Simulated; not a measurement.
## Two states of NiO

```xyz
4
Lattice="4.1813 2.0906 2.0906 2.0906 4.1813 2.0906 2.0906 2.0906 4.1813" Properties=species:S:1:pos:R:3 pbc="T T T"
Ni    0.0000    0.0000    0.0000
Ni    4.1813    4.1813    4.1813
O     2.0906    2.0906    2.0906
O     6.2719    6.2719    6.2719
```

Level: r2SCAN; 500 eV; 7×7×7 Γ-centred mesh; fermi-dirac occupations (width 0.0685 eV); the program, fixed geometry.

State A: Ni1 up, Ni2 down (collinear spin). State B: Ni1 up, Ni2 up (collinear spin).

Task: Which state is lower, and how do they differ?

Result: State A is lower by 83.2 meV an atom at zero smearing.

```json
{"state": "A", "free energy (meV/atom)": "0.0", "largest moment in a small sphere (μB)": "1.58", "net moment (μB/cell)": "0.00", "gap on mesh (eV)": "2.50", "pressure (GPa)": "-2.8", "largest force (eV/Å)": "0.00"}
{"state": "B", "free energy (meV/atom)": "83.2", "largest moment in a small sphere (μB)": "1.67", "net moment (μB/cell)": "4.00", "gap on mesh (eV)": "0.81", "pressure (GPa)": "1.1", "largest force (eV/Å)": "0.00"}
```

Origin: a known structure type with other elements, at an estimated volume, so it need not be a known compound. Caveats: gaps of Fe, Co and Ni magnets come out low on these datasets; an odd or shifted mesh can miss the band edges, so this level's true gap may be smaller.

Time and hardware: of two timed runs behind this (inputs of 4 atoms), the shorter took 31 s of wall time and the longer 34 s, on one thread (processor not recorded). The program was a development build.
